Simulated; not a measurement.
input.yaml

```yaml
crystal:
  lattice:
    - [2.7605940261, 0.0, 0.0]
    - [-1.380297013, 2.3907445562, 0.0]
    - [0.0, 0.0, 8.9049570247]
  atoms:
    - { symbol: Re, position: [1.0, 1.0, 0.0] }
    - { symbol: Re, position: [1.0, 1.0, 0.5] }
    - { symbol: Re, position: [0.3333333333, 0.6666666667, 0.25] }
    - { symbol: Re, position: [0.6666666667, 0.3333333333, 0.75] }
hamiltonian:
  xc: r2scan
  pseudopotentials:
    kind: paw
    paw:
      Re: "pseudopotentials/Re.paw"
basis:
  ecutwfc: 500
  fft_grid_basis: typed
kpoints:
  mp_grid: { grid: [17, 17, 5], shift: [0, 0, 0] }
magnetization:
  spin_polarized: false
scf:
  occupations: { method: fermi_dirac, width: 0.1 }
output:
  write_density: true
  write_potential: true
  elf: true
  volumetric_format: npy
```

Terminal output

```
Engine: dft, x86_64-unknown-linux-gnu
Pseudopotentials: kind: paw
Pseudopotential: Re, paw, valence charge 15, recommended cutoff 500 eV (meta_gga) 
Functional definition: r2SCAN
  parameter k0 = 0.174
  parameter k1 = 0.065
  parameter a1 = 4.9479
  exchange = r2scan_x(k0 = k0, k1 = k1, a1 = a1)
  correlation = r2scan_c
Crystal: 4 atoms, lattice volume = 58.772 Å³
Basis set: ecut = 500 eV, 1437 PW (Γ), exchange–correlation on 96×96×288 points (64 copies of the dense FFT grid, shifted against one another)
Bands: 36, of which v1, the nominal top of the filled ones, is band 30 counted from 1 (29 counted from 0)
Symmetry: 24 space group operations
Space group: P63/mmc (ITA 194), of the structure as read, at distance tolerance 3.9e-5 Å
k-points: 99 of 1445
Non-local potential: Re, projectors of the file, l = 0: 3, l = 1: 2, l = 2: 2, l = 3: 1
PAW form: soft (Blöchl's): semilocal exchange-correlation on the pseudo side does not see the compensation charge
PAW frozen core: Re, regenerated for the run's functional (the file was generated under x = pbe(κ = 0.804, μ = 0.2195149727645171), c = pbe(β = 0.06672455060314922))
PAW one-centre angular grid: Re, 590 points (default); XC on 160 Gauss nodes
Initial density: superposition of atomic densities (neutral atoms: chi_scale 0, normalization atom), corrected by the library's trained network
Initial wavefunctions: pseudopotential atomic-orbital guess
Functional: x = r2scan, c = r2scan; τ floored in thin density (d = 2e-4 eV/Å³)
SCF iter   1: F=—  HF=-43523.236447 eV  |F-HF|=—  |Δ(HF+E_count)|=         —  Δρ=1.11e-2  dr2=4.71e-2  dr2_τ=3.33e-1  ethr=1.77e-3  ⟨swp⟩=5.3  Hψ=12804  notcnv=0
SCF iter   2: F=—  HF=-43523.298157 eV  |F-HF|=—  |Δ(HF+E_count)|=   6.17e-2  Δρ=5.91e-3  dr2=1.11e-2  dr2_τ=2.80e-3  ethr=7.86e-5  ⟨swp⟩=2.0  Hψ=5712  notcnv=0
SCF iter   3: F=—  HF=-43523.301902 eV  |F-HF|=—  |Δ(HF+E_count)|=   3.75e-3  Δρ=2.74e-3  dr2=2.10e-3  dr2_τ=4.24e-4  ethr=1.85e-5  ⟨swp⟩=2.0  Hψ=4825  notcnv=0
SCF iter   4: F=—  HF=-43523.303300 eV  |F-HF|=—  |Δ(HF+E_count)|=   1.40e-3  Δρ=4.16e-4  dr2=1.08e-4  dr2_τ=1.23e-5  ethr=3.50e-6  ⟨swp⟩=2.8  Hψ=6702  notcnv=0
SCF iter   5: F=—  HF=-43523.303336 eV  |F-HF|=—  |Δ(HF+E_count)|=   3.59e-5  Δρ=5.95e-5  dr2=2.36e-6  dr2_τ=4.88e-7  ethr=1.79e-7  ⟨swp⟩=2.0  Hψ=4911  notcnv=0
SCF iter   6: F=—  HF=-43523.303335 eV  |F-HF|=—  |Δ(HF+E_count)|=   6.74e-7  Δρ=1.24e-5  dr2=1.19e-7  dr2_τ=2.68e-8  ethr=3.93e-9  ⟨swp⟩=2.0  Hψ=4981  notcnv=0  defer=7
SCF iter   7: F=-43523.303335 eV  HF=-43523.303335 eV  |F-HF|=9.90e-10  |Δ(HF+E_count)|=   1.80e-8  Δρ=2.65e-6  dr2=4.67e-9  dr2_τ=5.23e-10  ethr=1.67e-10  ⟨swp⟩=3.0  Hψ=7794  notcnv=0
SCF 1 converged in 7 iterations: F = -43523.303335 eV  dr2 = 4.67e-9
SCF converged after 7 iterations
Free energy (F): -43523.303335 eV
Harris-Foulkes:  -43523.303335 eV  (|F-HF|=9.90e-10)
Internal energy: -43523.214627 eV  (E = F + TS)
E sigma→0 (E₀):  -43523.258981 eV
Entropy (-TS):   -0.088708 eV (-22.177 meV/atom)
Fermi energy:    23.953576 eV
--- Per-component energies (eV) ---
  E_band       = -346.349021
  E_kinetic    = 2167.844324
  E_local      = -3030.127069  (includes V_loc(G=0)·N_el)
  E_nonlocal   = 197.497683
  E_hartree    = 1089.316442
  E_xc         = -1548.137741
  E_vxc        = -1363.521297  (∫ρ·V_xc dr)
  E_paw        = -34756.743549  (= ΣΔE_a)
  E_vpaw       = -567.866983  (= ΣTr[D̂ρ^β])
  E_aug_tail   = -0.000136  (compensation charges beyond the density's cutoff)
  E_vtau       = 71.189714  (kinetic-family band-sum trace: ∫τ·v_τ [+ j·A + Jᵃ·Aᵃ] dr)
  E_ewald      = -7640.981099
  E_core_change = -1.883482  (= ΣΔE_core)
  E_smearing   = -0.088708  (= −TS)
  E_closure    = 0.000000  (closes the sum)
  Σ components = -43523.303335   (vs F -43523.303335, Δ=0.00e0)
--- Band table (eV; the first three rows and the last of 99) ---
  k-point 0: bands = ["-57.8922", "-57.8433", "-57.7933", "-57.7437", "-19.8324", "-19.2291", "-19.1282", "-18.6888", "-18.6888", "-18.5980", "-18.5980", "-18.5924", "-18.5924", "-18.5001", "-18.5001", "-18.4773", "13.4792", "15.9329", "15.9937", "16.9091", "21.2548", "21.3576", "21.9413", "21.9413", "21.9648", "21.9648", "22.2580", "22.6637", "22.6637", "22.7803", "22.7803", "24.3662", "24.6549", "24.6549", "25.5452", "25.5452"]
  k-point 1: bands = ["-57.8891", "-57.8513", "-57.7852", "-57.7469", "-19.8016", "-19.3908", "-18.9620", "-18.6842", "-18.6842", "-18.6244", "-18.6244", "-18.5658", "-18.5658", "-18.5127", "-18.5048", "-18.5048", "13.6062", "15.2518", "16.5181", "16.9151", "21.3667", "21.5935", "21.9851", "21.9851", "22.0157", "22.0157", "22.1709", "22.5814", "22.5814", "22.6903", "22.6903", "24.0188", "24.7779", "24.7779", "25.5111", "25.5111"]
  k-point 2: bands = ["-57.8799", "-57.8663", "-57.7701", "-57.7562", "-19.7117", "-19.5702", "-18.7707", "-18.6710", "-18.6710", "-18.6504", "-18.6504", "-18.6146", "-18.5394", "-18.5394", "-18.5183", "-18.5183", "13.9753", "14.5483", "16.8151", "16.9092", "21.6339", "21.9376", "22.0963", "22.0963", "22.1292", "22.1292", "22.2665", "22.4334", "22.4334", "22.4975", "22.4975", "23.1867", "25.0598", "25.0598", "25.3456", "25.3456"]
  k-point 98: bands = ["-57.7499", "-57.7498", "-57.6990", "-57.6988", "-19.5333", "-19.5279", "-19.4724", "-19.4154", "-19.2943", "-19.2692", "-19.2102", "-19.1644", "-18.8722", "-18.8539", "-18.8118", "-18.7535", "18.6223", "18.6320", "19.1971", "19.2833", "19.7315", "19.8015", "20.0446", "20.1784", "21.4318", "21.5819", "21.5975", "21.7233", "23.8331", "23.9118", "25.1259", "25.2674", "27.1935", "27.3395", "27.6432", "27.7335"]
```

Command:

```sh
dft run input.yaml --threads 1 --pin off --max-ram 3584MiB --backend cpu --events-out ev --progress --plain --runs-dir out
```

On 1 thread of Intel(R) Xeon(R) Platinum 8259CL CPU @ 2.50GHz (Skylake/Cascade Lake) (shared host) this took about 24 s of wall time and 23 s of CPU time.
